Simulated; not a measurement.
## ScAs (rocksalt structure)

**The experiment.** The Crystallography Open Database holds a cell as deposited of cubic ScAs (space group Fm-3m), temperature not stated (1977): a = 5.464 Å, 20.39 Å³/atom.

Level of theory: DFT, PBE, scalar-relativistic, no spin polarisation; plane waves to 420 eV with PAW datasets, Γ-centred 10×10×10 mesh, 0.05 eV Gaussian smearing. The datasets are the program's generated set soft_2.

```
Sc As
1.0
     0.00000    2.74183    2.74183
     2.74183    0.00000    2.74183
     2.74183    2.74183    0.00000
Sc As
1 1
Direct
  0.50000 0.50000 0.50000
  0.00000 0.00000 0.00000
```

The start was a prototype's sites filled with these elements; the Crystallography Open Database holds the compound in this structure.

The geometry was relaxed with PBE and stays fixed; the gap of the first row includes a band path, the others are on their meshes. A negative pressure means that the level wants a smaller cell.

```csv
level,k-mesh,gap (eV),P (GPa),rough cost (core-min)
PBE,10×10×10,metal,0.0,–
```

What do the gap and the pressure become under PBE with spin–orbit coupling (10×10×10)?

Gap zero (metallic), pressure 0.0 GPa; cost of the order of 26 core-seconds.

What do the gap and the pressure become under HSE06 (8×8×8)?

Gap zero (metallic), pressure -0.6 GPa; cost about 3 core-minutes.

What do the gap and the pressure become under PBEsol (10×10×10)?

Gap zero (metallic), pressure -3.5 GPa; cost of the order of 4 core-seconds.

What do the gap and the pressure become under r²SCAN (10×10×10, 500 eV)?

Gap zero (metallic), pressure -0.4 GPa; cost of the order of 10 core-seconds.

Give the gap and the pressure for LDA (10×10×10).

Gap zero (metallic), pressure -6.2 GPa; cost about 4 core-seconds.

**Reading the ladder.**

To first order a pressure P at this geometry moves the equilibrium volume by ΔV/V ≈ P/B0, with B0 = 85 GPa from PBE's equation of state: r²SCAN −0.39/84.8 = −0.5 %, about 20.5 Å³/atom; PBEsol −3.46/84.8 = −4.1 %, about 19.8 Å³/atom; LDA −6.18/84.8 = −7.3 %, about 19.1 Å³/atom; HSE06 −0.65/84.8 = −0.8 %, about 20.5 Å³/atom (from 20.61). These are estimates, not relaxations, and those over 6 % overshoot where the cell shrinks, since it stiffens.

The database's cell has 20.39 Å³/atom; among these estimates HSE06 comes closest, with r²SCAN about as close.

The pressures rise from LDA over PBEsol to PBE. The gradient terms favour an uneven density and so weaken the binding; PBEsol's are smaller than PBE's, and LDA has none.

**Comparison.** The computed cell (5.484 Å, 20.61 Å³/atom) differs from the database's by +1.1 % in volume, about +0.4 % in length. PBE usually overestimates volumes by a few per cent.

The hybrid's mesh is coarser. The hybrid's pressure is less tightly converged. Pressures are a third of the stress tensor's trace; costs are rough, on shared cores.

Hardware for the timed runs behind this: 2 threads of Arm Neoverse V1 (where recorded). Some hosts were shared, and the program was a development build.
